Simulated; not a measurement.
The guess for ZnS₄ was proposed by analogy with related compounds (C2, No. 5). Its size is a guess.

```cif
data_structure
_symmetry_space_group_name_H-M 'C2'
_symmetry_Int_Tables_number 5
_cell_length_a 5.4400
_cell_length_b 5.4400
_cell_length_c 7.5396
_cell_angle_alpha 90.000
_cell_angle_beta 111.143
_cell_angle_gamma 90.000
_cell_volume 208.11
loop_
_atom_site_label
_atom_site_type_symbol
_atom_site_symmetry_multiplicity
_atom_site_Wyckoff_symbol
_atom_site_fract_x
_atom_site_fract_y
_atom_site_fract_z
_atom_site_occupancy
Zn1 Zn 2 a 0.00000 0.00000 0.00000 1
S1 S 4 c 0.65400 0.25000 0.80800 1
S2 S 4 c 0.68000 0.00100 0.61000 1
```

Computed with an electronic-structure code, DFT PBE, scalar-relativistic, plane waves, PAW. Cutoff 420 eV, Gaussian smearing, Γ-centred meshes. Cell and atoms relax first on a coarse mesh, the cell is then made exact in the group found at 0.06 to 0.08 Å, and last on a converged mesh; the steps can't lower the symmetry of their start. No spin polarisation.

A guess keeps its type if space group and coordination stay and the shape of the cell changes little (axis ratios within about 15 %, angles within 6°); the volume may change.

**Question.** Does this structure survive the relaxation?

**Answer.** It doesn't keep its type. The symmetry stays C2 (No. 5). The volume per atom grows by 6.1 %, from 20.8 to 22.1 Å³. The shortest distance goes from 2.06 Å (S–S) to 1.97 Å (S–S). Counting neighbours within 15 % of an atom's shortest distance, the start has S 2/3, Zn 4 and the end S 2/3, Zn 4. In detail, at the end Zn is surrounded by 4 S at 2.39–2.41 Å; around S on its first site lie 1 S at 2.18 Å and 2 Zn at 2.39–2.41 Å; S on its second site has 1 S at 1.97 Å and 1 S at 2.18 Å.

```cif
data_structure
_symmetry_space_group_name_H-M 'C2'
_symmetry_Int_Tables_number 5
_cell_length_a 6.4153
_cell_length_b 4.8114
_cell_length_c 7.5109
_cell_angle_alpha 90.000
_cell_angle_beta 107.670
_cell_angle_gamma 90.000
_cell_volume 220.90
loop_
_atom_site_label
_atom_site_type_symbol
_atom_site_symmetry_multiplicity
_atom_site_Wyckoff_symbol
_atom_site_fract_x
_atom_site_fract_y
_atom_site_fract_z
_atom_site_occupancy
Zn1 Zn 2 a 0.00000 0.96819 0.00000 1
S1 S 4 c 0.72124 0.28187 0.82287 1
S2 S 4 c 0.14666 0.48504 0.59303 1
```

The zero of energy is the elements' standard structures at the same level; no fitted shifts are applied.

**Question.** At what energy does it end?

**Answer.** −0.089 eV/atom. It lies below the elements, which doesn't yet make it stable against other compounds or structures.

The last run used an 8×8×4 mesh (in the run's order of axes) for its 5-atom cell and Gaussian smearing of 0.02 eV. The reference form of S is held partly by dispersion forces, which this level lacks. A later test with randomly moved atoms came back to the same energy, though modes that don't fit the test's cell weren't probed.

In counts of neighbours, a slash parts the counts of unlike sites.

Of two of the runs behind this (PBE cell relaxation; inputs of 5 atoms), the shorter took 42 s of wall time and the longer 2.9 min, on one thread of Arm Neoverse V1. Launch command: `dft run input.yaml --threads 1 --pin off --max-ram 2560MiB --backend cpu --events-out ev --progress --plain --runs-dir out`. The hosts were shared, so the times are rough. The program was a development build.
